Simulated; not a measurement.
Theory: DFT PBE, scalar-relativistic, plane waves, PAW. Cutoff 420 eV, Γ-centred meshes of about 0.25 Å⁻¹ or finer for metals and 0.3 Å⁻¹ for insulators (2π included), Gaussian smearing. No spin polarisation.

All energies are static (0 K, no zero-point motion).

Two forms of B₆As were relaxed alike.

1.

```
CELL_PARAMETERS angstrom
4.41179 -3.02938 0.00000
4.41179 3.02938 0.00000
-2.17015 0.00000 4.86028
ATOMIC_POSITIONS crystal
B 0.98366 0.67458 0.00379
B 0.67458 0.98366 0.00379
B 0.96981 0.96981 0.31544
B 0.82384 0.82384 0.71825
B 0.19675 0.70615 0.81026
B 0.70615 0.19675 0.81026
B 0.27655 0.79613 0.17056
B 0.79613 0.27655 0.17056
B 0.33111 0.99417 0.96113
B 0.99417 0.33111 0.96113
B 0.01014 0.01014 0.67017
B 0.43492 0.43492 0.65066
As 0.21528 0.21528 0.32990
As 0.58691 0.58691 0.42410
```

2.

```
CELL_PARAMETERS angstrom
6.35032 0.00000 0.00000
-3.17516 5.49954 0.00000
0.00000 0.00000 4.31703
ATOMIC_POSITIONS crystal
B 0.08938 0.91062 0.70367
B 0.82124 0.91062 0.70367
B 0.08938 0.17876 0.70367
B 0.16058 0.32115 0.05790
B 0.32115 0.16058 0.94210
B 0.16058 0.83942 0.05790
B 0.83942 0.67885 0.94210
B 0.67885 0.83942 0.05790
B 0.83942 0.16058 0.94210
B 0.91062 0.82124 0.29633
B 0.91062 0.08938 0.29633
B 0.17876 0.08938 0.29633
As 0.66667 0.33333 0.76221
As 0.33333 0.66667 0.23779
```

Question: Which form is favoured at zero pressure, and by what margin per atom?

Answer: Cell 1 is lower, by 0.35 eV/atom. Cell 1 has space group Cm (No. 8), 9.3 Å³/atom and a gap of 2.21 eV on its mesh; cell 2 has space group P-3m1 (No. 164), 10.8 Å³/atom and no gap. Counting B atoms around As (those within 1.25 times the shortest such distance or 1.15 times the sum of covalent radii; a slash parts the counts of unlike sites), cell 1 has As 4/6 and cell 2 has As 3. Cell 1 holds B–B bonds in all directions (shortest 1.74 Å); cell 2 holds B–B units of three or more atoms (shortest 1.70 Å). The denser one is the lower, and pressure would at first widen the difference. In cell 1, B on a site of symmetry 1 has 6 B at 1.75–1.87 Å; B on a site of symmetry m is surrounded by 5 B at 1.77–1.87 Å and 1 As at 2.14 Å; around As on its first site lie 6 B at 1.99–2.14 Å; 7 more sites not described. In cell 2, around B on its first site lie 3 B at 1.70–1.72 Å, 2 B at 1.85 Å and 2 B at 2.01 Å; B on its second site is surrounded by 1 B at 1.72 Å, 4 B at 1.84–1.85 Å and 1 As at 2.05 Å; around As lie 3 B at 2.05 Å. Both come from trial cells of a structure search, whose lowest cell (R-3m, 9.3 Å³/atom) lies 184 meV/atom below the lower of the two.

Kohn–Sham gaps at this level usually fall short of measured ones. Cells relaxed within their symmetry can be saddle points. Some structure types and database cells were kept out of the candidates from the start, so a known form may be missing.

Cost: 3 of the runs behind this (PBE cell relaxation; inputs of 14 atoms) took 54 s to 2 min of wall time each, on one thread of Intel Xeon at 2.7 GHz. Launch command: `dft run input.yaml --threads 1 --pin off --max-ram 2560MiB --backend cpu --events-out ev --progress --plain --runs-dir out`. The hosts were shared, and the program was a development build.
